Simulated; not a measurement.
**Reading a calculation: perovskite-structured BaThO3**

Method: PBE, scalar-relativistic; no spin polarisation; PAW, 420 eV, Γ-centred 6×6×6 mesh, 0.05 eV Gaussian smearing; PAW files: the program's generated set soft_2.

The compound is reported in the structure type of the start. The ideal cubic cell shuts out tilts of the octahedra, which such structures often take.

The relaxed structure (symmetry read at 0.01 Å). Symmetry: Pm-3m, No. 221, cubic system. The conventional cell has a = 4.593 Å, b = 4.593 Å, c = 4.593 Å, α = 90.00°, β = 90.00°, γ = 90.00°. Ba (site symmetry m-3m) has 12 O at 3.25 Å as nearest neighbours. Th (site symmetry m-3m) is surrounded by 6 O at 2.30 Å. Around O (site symmetry 4/mmm) lie 2 Th at 2.30 Å. (Shells end 15 % past the nearest neighbour.)

**Question.** Should it be a metal or an insulator?

**Answer.** Formal charges Ba²⁺, Th⁴⁺, O²⁻ balance and leave closed shells on every ion, so a band insulator is expected, and the gap is 3.21 eV.

**Question.** What fixes the bond lengths?

**Answer.** Shannon's ionic radii give a check on the bond lengths: Ba²⁺ with 12 neighbours 1.61 Å + O²⁻ 1.40 Å = 3.01 Å against a computed mean of 3.25 Å; Th⁴⁺ with 6 neighbours 0.94 Å + O²⁻ 1.40 Å = 2.34 Å against a computed mean of 2.30 Å. The largest miss is 8 %; bonds longer than the sum point to crowding of the anions, a structure that doesn't suit these ions, or a functional that overestimates volumes.

**Question.** How ionic is it?

**Answer.** Bader charges against formal ones: Ba +1.57 (+2), Th +2.58 (+4), O −1.38 (−2). The cations give up 69 % of the formal charge; Bader charges stay under formal ones because the anions' density reaches into the cations' basins.

**Question.** How stiff is it, in energy terms?

**Answer.** B0·V0 = 111.3 GPa × 19.38 Å³ = 13.46 eV/atom sets the scale: near the minimum ΔE ≈ ½ B0 V0 x², with x = V/V0 − 1, and a pressure of 1.1 GPa squeezes the volume by about 1 %. At the ends of the curve: x = −5.5 % predicts 20.4 meV/atom and the run gives 22.4; x = +10.0 % predicts 67.3 meV/atom and the run gives 57.1. The lopsidedness is anharmonic: atoms resist being pushed together more than being pulled apart.

**Question.** Which Debye temperature follows from the elastic moduli?

**Answer.** K = 112 GPa and G = 50 GPa (Hill). With a density of 7.153 g/cm³ (mean mass 83.5 u, 19.38 Å³/atom), K = 111.5 and G = 50.4 GPa from the unrounded constants, v_l = √((K + 4G/3)/ρ) = 5000 m/s and v_t = √(G/ρ) = 2650 m/s. The mean [(1/v_l³ + 2/v_t³)/3]^(−1/3) is 2970 m/s, and θ_D = (ħ/k_B)(6π²/V)^(1/3) v_m ≈ 330 K, with V the volume an atom.

All results together:

```
Volume                                                : 19.38 Å³/atom
Band gap                                              : 3.21 eV
Smallest direct gap                                   : 3.21 eV
Bader charges                                         : Ba 1.57; Th 2.58; O -1.38 e
f electrons (orthogonalised atomic orbitals)          : Th 0.87
Formation energy from the elements (0 K, uncorrected) : -3.26 eV/atom
Bulk modulus (Birch–Murnaghan)                        : 111 GPa
Pressure derivative B0′                               : 4.1
Shear modulus (Hill)                                  : 50 GPa
Young's modulus                                       : 131 GPa
Poisson's ratio                                       : 0.30
Elastically stable                                    : yes
```

Semilocal functionals underestimate band gaps, commonly by a third or more. Spin–orbit coupling, which matters for such heavy elements, is left out.

Wall time of the runs with 5 atoms in the input, where recorded: PBE single point (8 runs), 0.39 to 6.3 s each; PBE elastic-constant run, 3.1 s. They ran on 4 threads of AMD EPYC 9R45 (Zen 5). Launch command: `dft run input.yaml --threads 4 --pin off --max-ram 8192MiB --backend cpu --events-out ev --progress --plain --runs-dir out`. The times give a sense of scale, and aren't a controlled comparison. The hosts were shared, so the times are rough. The program was a development build.
